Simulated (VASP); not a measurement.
# Al2GaN3 (I-4m2) in VASP: density of states with PBE

Aim: the density of states of Al2GaN3 with PBE.

All numbers are computed with VASP 6.6.1; they aren't measurements. Logs are shortened: lines on timing, memory, paths and dates and some standing lists are left out, and cuts for length are marked.

### Step 1. The crystal as given

It takes space group I-4m2 (No. 119, tetragonal). The conventional cell has a = 3.150 Å, b = 3.150 Å, c = 13.323 Å, α = 90.00°, β = 90.00°, γ = 90.00°. Al (site symmetry 2mm) is surrounded by 4 N at 1.90 to 1.91 Å. Ga (site symmetry -4m2) is surrounded by 4 N at 1.96 Å. Around N (site symmetry -4m2) lie 4 Al at 1.91 Å. N (site symmetry 2mm) is surrounded by 2 Al at 1.90 Å and 2 Ga at 1.96 Å.

The cell was built by a generator and needn't be a form met in nature.

### Step 2. Density of states, PBE

File POSCAR:

```
Al2GaN3                                 
1.0
   -1.5747557069      1.5747557069      6.6613919540
    1.5747557069     -1.5747557069      6.6613919540
    1.5747557069      1.5747557069     -6.6613919540
  Al              Ga              N             
     2     1     3
Direct
     0.6686085846711904    0.6686085846711904    0.0000000000000000
     0.3313914153288096    0.3313914153288096    0.0000000000000000
     0.0000000000000000    0.0000000000000000    0.0000000000000000
     0.7500000000000000    0.2500000000000000    0.5000000000000000
     0.0881813351457268    0.5881813351457268    0.5000000000000000
     0.4118186648542732    0.9118186648542732    0.5000000000000000
```

File INCAR.step1:

```
SYSTEM = Al2GaN3
PREC     = Accurate       ! precision mode
ENCUT    = 520            ! plane-wave cutoff, eV
EDIFF    = 1E-6           ! SCF threshold, eV
ISMEAR   = 0              ! smearing method
SIGMA    = 0.03           ! smearing width, eV
LREAL    = .False.        ! projectors in reciprocal space
LASPH    = .True.         ! aspherical terms in the spheres
NELM     = 60             ! most SCF steps
ALGO     = Fast           ! electronic algorithm
ISIF     = 2              ! what is computed and relaxed
LWAVE    = .False.        ! write WAVECAR
LCHARG   = .True.         ! write CHGCAR
GGA      = PE             ! functional
NBANDS   = 26             ! bands
KPAR     = 4
```

File KPOINTS.step1:

```
regular mesh
0
Gamma
  12 12 12
  0 0 0
```

File INCAR.step2:

```
SYSTEM = Al2GaN3
PREC     = Accurate       ! precision mode
ENCUT    = 520            ! plane-wave cutoff, eV
EDIFF    = 1E-6           ! SCF threshold, eV
ISMEAR   = -5             ! smearing method
SIGMA    = 0.03           ! smearing width, eV
LREAL    = .False.        ! projectors in reciprocal space
LASPH    = .True.         ! aspherical terms in the spheres
NELM     = 60             ! most SCF steps
ALGO     = Fast           ! electronic algorithm
ISIF     = 2              ! what is computed and relaxed
LWAVE    = .False.        ! write WAVECAR
LCHARG   = .False.        ! write CHGCAR
GGA      = PE             ! functional
LORBIT   = 11             ! projections on sites
NBANDS   = 26             ! bands
KPAR     = 4            
NEDOS    = 2001           ! points of the DOS
ICHARG   = 11             ! starting density
```

File KPOINTS.step2:

```
regular mesh
0
Gamma
  18 18 18
  0 0 0
```

Potentials or basis: VASP PAW PBE potentials, release 64 (Al, Ga_d, N).

Command:

```
$ cat potpaw_PBE.64/Al/POTCAR potpaw_PBE.64/Ga_d/POTCAR potpaw_PBE.64/N/POTCAR > POTCAR
$ cp INCAR.step1 INCAR
$ cp KPOINTS.step1 KPOINTS
$ mpirun -np 4 vasp_std > vasp.out
$ cp INCAR.step2 INCAR
$ cp KPOINTS.step2 KPOINTS
$ mpirun -np 4 vasp_std > vasp.out
```

OUTCAR:

```text
SYSTEM = Al2GaN3
   PREC = Accurate
   ENCUT = 520
   EDIFF = 1E-6
   ISMEAR = -5
   LREAL = .False.
   LASPH = .True.
   NELM = 60
   ISIF = 2
   GGA = PE
   LORBIT = 11
   ICHARG = 11

 ion  position               nearest neighbor table
   1  0.669  0.669  0.000-   5 1.90   5 1.90   4 1.91   4 1.91   2 3.11   2 3.11   2 3.11   2 3.11

   2  0.331  0.331  0.000-   6 1.90   6 1.90   4 1.91   4 1.91   1 3.11   1 3.11   1 3.11   1 3.11

   3  0.000  0.000  0.000-   6 1.96   5 1.96   5 1.96   6 1.96
   4  0.750  0.250  0.500-   2 1.91   1 1.91   2 1.91   1 1.91
   5  0.088  0.588  0.500-   1 1.90   1 1.90   3 1.96   3 1.96
   6  0.412  0.912  0.500-   2 1.90   2 1.90   3 1.96   3 1.96

  LATTYP: Found a body centered tetragonal cell.
 ALAT       =     3.1495114138
 C/A-ratio  =     4.2301113276

  Lattice vectors:

 A1 = (  -1.5747557069,   1.5747557069,   6.6613919540)
 A2 = (   1.5747557069,  -1.5747557069,   6.6613919540)
 A3 = (   1.5747557069,   1.5747557069,  -6.6613919540)

Analysis of symmetry for initial positions (statically):
=====================================================================
 Subroutine PRICEL returns:
 Original cell was already a primitive cell.

 Routine SETGRP: Setting up the symmetry group for a
 body centered tetragonal supercell.

 Subroutine GETGRP returns: Found  8 space group operations
 (whereof  8 operations were pure point group operations)
 out of a pool of 16 trial point group operations.

The static configuration has the point symmetry D_2d.

Analysis of symmetry for dynamics (positions and initial velocities):
=====================================================================
 Subroutine PRICEL returns:
 Original cell was already a primitive cell.

 Routine SETGRP: Setting up the symmetry group for a
 body centered tetragonal supercell.

 Subroutine GETGRP returns: Found  8 space group operations
 (whereof  8 operations were pure point group operations)
 out of a pool of 16 trial point group operations.

The dynamic configuration has the point symmetry D_2d.

 Subroutine INISYM returns: Found  8 space group operations
 (whereof  8 operations are pure point group operations),
 and found     1 'primitive' translations

----------------------------------------------------------------------------------------

                                     Primitive cell

  volume of cell :      66.0772

  direct lattice vectors                    reciprocal lattice vectors
    -1.574755707  1.574755707  6.661391954     0.000000000  0.317509565  0.075059388
     1.574755707 -1.574755707  6.661391954     0.317509565  0.000000000  0.075059388
     1.574755707  1.574755707 -6.661391954     0.317509565  0.317509565  0.000000000

  length of vectors
     7.023806222  7.023806222  7.023806222     0.326260993  0.326260993  0.449026333

  position of ions in fractional coordinates (direct lattice)
     0.668608585  0.668608585  0.000000000
     0.331391415  0.331391415  0.000000000
     0.000000000  0.000000000  0.000000000
     0.750000000  0.250000000  0.500000000
     0.088181335  0.588181335  0.500000000
     0.411818665  0.911818665  0.500000000

  ion indices of the primitive-cell ions
   primitive index   ion index
                 1           1
                 2           2
                 3           3
                 4           4
                 5           5
                 6           6

----------------------------------------------------------------------------------------

 KPOINTS: regular mesh

Automatic generation of k-mesh.
 Grid dimensions read from file:
 generate k-points for:   18   18   18

 Generating k-lattice:

  Cartesian coordinates                     Fractional coordinates (reciprocal lattice)
     0.000000000  0.017639420  0.004169966     0.055555556 -0.000000000  0.000000000
     0.017639420  0.000000000  0.004169966    -0.000000000  0.055555556  0.000000000
     0.017639420  0.017639420  0.000000000     0.000000000  0.000000000  0.055555556

  Length of vectors
     0.018125611  0.018125611  0.024945907

  Shift w.r.t. Gamma in fractional coordinates (k-lattice)
     0.000000000  0.000000000  0.000000000

 TETIRR: Found   7414 inequivalent tetrahedra from    34992

 Subroutine IBZKPT returns following result:
 ===========================================

 Found    480 irreducible k-points:

 Following reciprocal coordinates:
            Coordinates               Weight
  0.000000  0.000000  0.000000      1.000000
  0.055556  0.000000 -0.000000      8.000000
  0.111111  0.000000 -0.000000      8.000000
  0.166667  0.000000 -0.000000      8.000000
  0.222222  0.000000 -0.000000      8.000000
  0.277778  0.000000 -0.000000      8.000000
[... 16 lines left out ...]
 -0.277778  0.055556  0.000000     16.000000
 -0.222222  0.055556  0.000000     16.000000
 [... further k-points ...]
   k-points           NKPTS =    480   k-points in BZ     NKDIM =    480   number of bands    NBANDS=     26
   number of dos      NEDOS =   2001   number of ions     NIONS =      6
   total plane-waves  NPLWV = 157464
   dimension x,y,z NGX =    54 NGY =   54 NGZ =   54
   dimension x,y,z NGXF=   108 NGYF=  108 NGZF=  108
   ions per type =               2   1   3
   NGX,Y,Z   is equivalent  to a cutoff of  12.78, 12.78, 12.78 a.u.
   NGXF,Y,Z  is equivalent  to a cutoff of  25.56, 25.56, 25.56 a.u.
 SYSTEM =  Al2GaN3
   PREC   = accura    normal or accurate (medium, high low for compatibility)
   ISTART =      0    job   : 0-new  1-cont  2-samecut
   ICHARG =     11    charge: 1-file 2-atom 10-const
   ISPIN  =      1    spin polarized calculation?
   LNONCOLLINEAR =      F non collinear calculations
   LSORBIT =      F    spin-orbit coupling
   LASPH  =      T    aspherical Exc in radial PAW
   ENCUT  =  520.0 eV  38.22 Ry    6.18 a.u.  13.06 13.06 13.06*2*pi/ulx,y,z
   NELM   =     60;   NELMIN=  2; NELMDL=  0     # of ELM steps
   EDIFF  = 0.1E-05   stopping-criterion for ELM
   LREAL  =      F    real-space projection
   EDIFFG = 0.1E-04   stopping-criterion for IOM
   NSW    =      0    number of steps for IOM
   IBRION =     -1    ionic relax: 0-MD 1-quasi-New 2-CG
   NFREE  =      0    steps in history (QN), initial steepest desc. (CG)
   ISIF   =      2    stress and relaxation
   ISYM   =      2    0-nonsym 1-usesym 2-fastsym
   POTIM  = 0.5000    time-step for ionic-motion
   TEBEG  =    0.0;   TEEND  =   0.0 temperature during run
   PSTRESS=    0.0 pullay stress
   NELECT =      34.0000    total number of electrons
   NUPDOWN=      -1.0000    fix difference up-down
   EMIN   =  10.00;   EMAX   =-10.00  energy-range for DOS
   EFERMI =   0.00;   METHOD = LEGACY
   ISMEAR =    -5;   SIGMA  =   0.03  broadening in eV -4-tet -1-fermi 0-gaus
   EFERMI_NEDOS =   21; number of points for ismear=-14 and -15
   IALGO  =     68    algorithm
   IMIX   =      4    mixing-type and parameters
     AMIX     =   0.40;   BMIX     =  1.00
     AMIX_MAG =   1.60;   BMIX_MAG =  1.00
  volume/ion in A,a.u.               =      11.01        74.32
  Fermi-wavevector in a.u.,A,eV,Ry     =   1.311850  2.479036 23.414934  1.720949
  Thomas-Fermi vector in A             =   2.442283
   LORBIT       =     11    0 simple, 1 ext, 2 COOP (PROOUT), +10 PAW based schemes
   GGA     = PE    functional components
   LHFCALC =     F    Hartree Fock is set to
   AEXX    =    0.0000 exact exchange contribution
   IVDW    =     0    specifies the selected vdW correction
   LEPSILON=     F    determine dielectric tensor
   LRPA    =     F    only Hartree local field effects (RPA)
 non-spin polarized calculation
 RMM-DIIS sequential band-by-band and
 Fermi weights with tetrahedron method with Bloechl corrections
  energy-cutoff  :      520.00
  volume of cell :       66.08
 maximum number of plane-waves:      1812
 NGX is ok and might be reduce to    54

 number of electron      33.9999996 magnetization

 Free energy of the ion-electron system (eV)
  ---------------------------------------------------
  ext. energy  EPLUGINS =         0.00000000
  ---------------------------------------------------
  free energy    TOTEN  =       -41.83043090 eV

  energy without entropy =      -41.83043090  energy(sigma->0) =      -41.83043090

 E-fermi :   5.5523     XC(G=0): -11.0877

 val. band max:        5.5381197694   @ k =   0.0000   0.0000   0.0000
 cond. band min:       8.5693660777   @ k =   0.0000   0.0000   0.0000
 fundamental gap:      3.0312463083
 Fermi energy:         5.5522760729

 k-point     1 :       0.0000    0.0000    0.0000
  band No.  band energies     occupation
      1      -9.6638      2.00000
      2      -8.6656      2.00000
      3      -7.8527      2.00000
      4      -7.3471      2.00000
      5      -7.3471      2.00000
      6      -7.2578      2.00000
[... 18 lines left out ...]
     25      16.9055      0.00000
     26      17.0898      0.00000

 k-point     2 :       0.0556    0.0000   -0.0000
  band No.  band energies     occupation
      1      -9.6356      2.00000
      2      -8.6628      2.00000
      3      -7.8495      2.00000
      4      -7.3466      2.00000
      5      -7.3388      2.00000
      6      -7.2564      2.00000
[... 18 lines left out ...]
     25      16.9409      0.00000
     26      17.1337      0.00000

 k-point     3 :       0.1111    0.0000   -0.0000
  band No.  band energies     occupation
      1      -9.5528      2.00000
      2      -8.6543      2.00000
      3      -7.8417      2.00000
      4      -7.3451      2.00000
      5      -7.3101      2.00000
      6      -7.2528      2.00000
[... 572 lines left out ...]
 k-point    23 :      -0.2778    0.0556    0.0000
  band No.  band energies     occupation
      1      -9.0471      2.00000
      2      -8.5821      2.00000
      3      -7.7910      2.00000
      4      -7.3425      2.00000
      5      -7.2360      2.00000
      6      -7.2063      2.00000
[... 18 lines left out ...]
     25      16.7827      0.00000
     26      17.4473      0.00000

 k-point    24 :      -0.2222    0.0556    0.0000
  band No.  band energies     occupation
      1      -9.2356      2.00000
      2      -8.6064      2.00000
      3      -7.8087      2.00000
      4      -7.3475      2.00000
      5      -7.2409      2.00000
      6      -7.1950      2.00000
[... 18 lines left out ...]
     25      17.1234      0.00000
     26      17.2549      0.00000

 [... further k-points ...]

------------------------ aborting loop because EDIFF is reached ----------------------------------------

  FORCE on cell =-STRESS in cart. coord.  units (eV):
  Direction    XX          YY          ZZ          XY          YZ          ZX
  --------------------------------------------------------------------------------------
  -------------------------------------------------------------------------------------
  Total       -0.0961246     -0.0961246     -0.1255757      0.0000000      0.0000000      0.0000000
  in kB       -2.3307394     -2.3307394     -3.0448420      0.0000000      0.0000000      0.0000000
  external PRESSURE =      -2.5687736 kB  Pullay stress =       0.0000000 kB

 VOLUME and BASIS-vectors are now :
 -----------------------------------------------------------------------------
  energy-cutoff  :      520.00
  volume of cell :       66.08
      direct lattice vectors                 reciprocal lattice vectors
    -1.574755707  1.574755707  6.661391954     0.000000000  0.317509565  0.075059388
     1.574755707 -1.574755707  6.661391954     0.317509565  0.000000000  0.075059388
     1.574755707  1.574755707 -6.661391954     0.317509565  0.317509565  0.000000000

 POSITION                                       TOTAL-FORCE (eV/Angst)
 -----------------------------------------------------------------------------------
      0.00000      0.00000      8.90773         0.000000      0.000000      0.000318
      0.00000      0.00000      4.41506         0.000000      0.000000     -0.000318
      0.00000      0.00000      0.00000         0.000000      0.000000     -0.000000
     -0.00000      1.57476      3.33070         0.000000      0.000000     -0.000000
      1.57476      0.00000      1.17482        -0.000000     -0.000000     -0.002929
      1.57476      0.00000      5.48657        -0.000000     -0.000000      0.002929
 -----------------------------------------------------------------------------------
    total drift:                               -0.000000      0.000000      0.000000

  FREE ENERGIE OF THE ION-ELECTRON SYSTEM (eV)
  ---------------------------------------------------
  free  energy   TOTEN  =       -41.8304309045 eV

  energy  without entropy=      -41.8304309045  energy(sigma->0) =      -41.83043090

 total charge

# of ion       s       p       d       tot
------------------------------------------
    1        0.368   0.430   0.000   0.798
    2        0.368   0.430   0.000   0.798
    3        0.784   0.885  10.168  11.836
    4        1.222   2.613   0.000   3.835
    5        1.224   2.563   0.000   3.786
    6        1.224   2.563   0.000   3.786
--------------------------------------------------
tot          5.187   9.484  10.168  24.839
```

It took 11 min on 4 MPI ranks of Intel Xeon 6975P-C (Granite Rapids), shared host; peak memory 0.95 GiB.

Results:

```yaml
Valence_electrons_inside_the_program's_atomic_spheres: Al 0.80; Ga 11.84; N 3.83, 3.79
```

Levels at points of the mesh, in eV from the valence-band top:
| k point | band 14 | band 15 | band 16 | band 17 | band 18 | band 19 | band 20 | band 21 |
| --- | --- | --- | --- | --- | --- | --- | --- | --- |
| (0.00, 0.00, 0.00) | -1.58 | -0.13 | 0.00 | 0.00 | 3.03 | 4.55 | 4.75 | 8.13 |
| (0.50, 0.00, 0.00) | -0.88 | -0.83 | -0.66 | -0.45 | 5.76 | 7.00 | 7.84 | 7.94 |
| (0.50, 0.50, 0.00) | -2.88 | -2.74 | -2.08 | -2.05 | 3.26 | 5.17 | 5.30 | 7.05 |
| (0.50, 0.50, 0.50) | -0.87 | -0.87 | -0.40 | -0.40 | 3.40 | 4.71 | 5.19 | 7.69 |

States per cell in windows of 1 eV (zero at the valence-band top; states under -8 eV left out):
```
from (eV)  total  N5_p  N6_p  N4_p  Ga3_s  Ga3_p  Ga3_d
     -8.0   0.00  0.00  0.00  0.00   0.00   0.00   0.00
     -7.0   0.17  0.02  0.02  0.01   0.03   0.01   0.00
     -6.0   2.19  0.25  0.25  0.12   0.38   0.06   0.02
     -5.0   2.43  0.22  0.22  0.32   0.08   0.06   0.04
     -4.0   2.08  0.22  0.22  0.31   0.05   0.09   0.03
     -3.0   3.12  0.43  0.43  0.47   0.05   0.16   0.04
     -2.0   4.64  0.73  0.73  0.82   0.02   0.23   0.08
     -1.0   3.39  0.67  0.67  0.55   0.01   0.15   0.11
      0.0   0.00  0.00  0.00  0.00   0.00   0.00   0.00
      1.0   0.00  0.00  0.00  0.00   0.00   0.00   0.00
      2.0   0.00  0.00  0.00  0.00   0.00   0.00   0.00
      3.0   0.21  0.00  0.00  0.00   0.01   0.01   0.01
      4.0   0.85  0.04  0.04  0.03   0.03   0.04   0.02
      5.0   2.18  0.13  0.13  0.11   0.15   0.09   0.05
      6.0   2.20  0.13  0.13  0.10   0.07   0.11   0.07
      7.0   1.64  0.14  0.14  0.06   0.28   0.05   0.04
```
